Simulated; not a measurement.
The elements of this relaxed trial crystal are hidden behind letters.

```
lattice vectors (Å)
   2.2005    1.2705   17.9480
  -2.2005    1.2705   17.9480
   0.0000   -2.5410   17.9480
fractional positions
X 0.8006 0.8006 0.8006
X 0.2000 0.2000 0.2000
X 0.5996 0.5996 0.5996
Z 0.9996 0.9996 0.9996
Z 0.4003 0.4003 0.4003
Q 0.3501 0.3501 0.3501
Q 0.7507 0.7507 0.7507
Q 0.1502 0.1502 0.1502
Q 0.5497 0.5497 0.5497
Q 0.9492 0.9492 0.9492
```

Theory: DFT PBE, scalar-relativistic, plane waves, PAW. Settings of the last relaxation (10-atom cell): 420 eV, 12×12×12 k points, Gaussian smearing of 0.10 eV, no spin polarisation.

| Property | Result |
| --- | --- |
| Space group | R3m (No. 160) |
| Conventional cell | a = 4.401 Å, c = 53.844 Å |
| Volume per atom | 30.11 Å³ |
| Density | 6.25 g/cm³ |
| Formation energy | −0.47 eV/atom |
| Gap on the 12×12×12 mesh of the 10-atom cell | 0 eV (the bands meet within 0.015 eV) |

Energies are uncorrected and count from the elements' standard states at the same level.

Problem. X is a d-block element of period 5, Z is a d-block element of period 6 and Q is a p-block element of period 4. Which elements are they?

Solution. X = Cd, Z = Hg, Q = Se, so the formula is Cd3Hg2Se5. Density times volume gives a mean mass of 6.25 × 30.11/1.6605 = 113.3 u per atom, and this set has 113.3 u. Among the elements that the hints allow, noble gases aside, only these give it. Around Cd on its first site lie 4 Se at 2.69 Å; around Hg on its first site lie 4 Se at 2.70–2.71 Å; Se on its first site has 4 Hg at 2.70 Å; 7 more sites not described.

These runs have no spin–orbit coupling, which can matter for Hg. Symmetry constrained the relaxation, so the result can be a saddle point.

Wall-clock times with 10 atoms in the input, where recorded: PBE single point, 24 s; PBE cell relaxation, 7.6 min. They ran on 4 threads of Intel Xeon Platinum 8259CL (Skylake/Cascade Lake). Launch command: `dft run input.yaml --threads 4 --pin off --max-ram 8192MiB --backend cpu --events-out ev --progress --plain --runs-dir out`. This isn't a like-for-like benchmark. The hosts were shared, so the times are rough. The program was a development build.
